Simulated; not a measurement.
## Formation energy of zincblende-structured PtSe

The computed numbers are results of PBE, scalar-relativistic (collinear spin) in a plane-wave PAW code at 420 eV, Γ-centred 10×10×10 mesh, 0.05 eV Gaussian smearing; PAW files: the program's generated set soft_2.

The cell came from substitution into a structure type; no database entry of this phase was matched, which doesn't show that none exists.

The structure is cubic, space group F-43m (No. 216). The conventional cell has a = 5.697 Å, b = 5.697 Å, c = 5.697 Å, α = 90.00°, β = 90.00°, γ = 90.00°. Pt (site symmetry -43m) is surrounded by 4 Se at 2.47 Å. Se (site symmetry -43m) has 4 Pt at 2.47 Å as nearest neighbours. (Shells end 15 % past the nearest neighbour.)

The elements were computed in their standard states with the same datasets, cutoff and functional. Total energies depend on the potentials used, so only differences within one code and one set of settings carry meaning.

Energy of the relaxed cell (2 atoms, smearing extrapolated to zero): -17992.036 eV. Elements, in eV/atom: Pt -12523.011, Se -5469.079.

**Question.** What is the formation energy?

**Answer.** [-17992.036 − (1 × -12523.011 + 1 × -5469.079)] / 2 = 0.03 eV/atom, or 3 kJ per mole of atoms.

The value is for 0 K, without zero-point energy. Uncorrected semilocal values for oxides, chalcogenides and halides often miss by tenths of an eV an atom. A positive value means that this structure is unstable even against the elements at this level.

For elements this heavy, spin–orbit coupling would shift levels and gaps; it isn't included here.

Time and hardware: the run behind this (2 atoms in its input, 2 SCF iterations) needed 25 s on 2 threads of Arm Neoverse V2, with a peak memory of 0.43 GiB. Command: `dft run input.yaml --threads 2 --pin off --max-ram 2662MiB --backend cpu --events-out ev --progress --plain --runs-dir out`. The host was shared, so the time is rough. The program was a development build.
